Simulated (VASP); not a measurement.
**HRh: relaxation of cell and atoms with revPBE**

HRh:

```
H Rh
1.0
     0.00000    2.07553    2.07553
     2.07553    0.00000    2.07553
     2.07553    2.07553    0.00000
H Rh
1 1
Direct
  0.00000 0.00000 0.00000
  0.75000 0.75000 0.75000
```

The cell was built by a generator and needn't be a form met in nature.

```yaml
Program: VASP 6.6.1
Task: relaxation of cell and atoms
Functional: revPBE
Potentials_or_basis: VASP PAW PBE potentials, release 64 (H, Rh_pv)
Cutoff: 600 eV
k_mesh: 11 × 11 × 11
Occupations: fermi-dirac, width 0.05 eV
Spin: no spin polarisation
Further_INCAR_settings: ALGO = Normal; EDIFF = 1e-07; IBRION = 2; EDIFFG = -0.01; NSW = 40; ISIF = 3
```

| Quantity | Value |
| --- | --- |
| Relaxed volume | 9.02 Å³/atom |
| Relaxed cell | a = 2.944 Å, b = 2.944 Å, c = 2.944 Å, α = 60.00°, β = 60.00°, γ = 60.00° |
| Space group after relaxing (to 0.05 Å) | F-43m (No. 216) |
| Energy gained by relaxing | 0.4 meV/atom |
| Ionic steps | 3 |
| Pressure after relaxing | 0.0 GPa |
| Band gap on the k mesh | none (metal or under the smearing width) |

The path:
```tsv
step	energy change (eV)	largest force (eV/Å)	pressure (GPa)	volume (Å³)
1	0.0000	0.0000	1.70	17.88
2	-0.0006	0.0000	-0.84	18.13
3	-0.0008	0.0000	0.01	18.04
```

Final structure:
```yaml
crystal:
  lattice:
    - [0.00000, 2.08176, 2.08176]
    - [2.08176, 0.00000, 2.08176]
    - [2.08176, 2.08176, 0.00000]
  atoms:
    - { symbol: H, position: [0.00000, 0.00000, 0.00000] }
    - { symbol: Rh, position: [0.75000, 0.75000, 0.75000] }
```

Levels at points of the mesh, in eV from the Fermi level:
```csv
k point,band 4,band 5,band 6,band 7,band 8,band 9,band 10,band 11,band 12
"(0.00, 0.00, 0.00)",-9.65,-2.62,-2.62,-2.62,-0.91,-0.91,7.21,18.74,18.74
```

Wall time 14 s on 1 thread of Intel(R) Xeon(R) 6975P-C (Granite Rapids), with other jobs on the host, peak memory 0.15 GiB.

Caveat: the PAW data sets were made with another functional, which shifts forces and pressure a little.
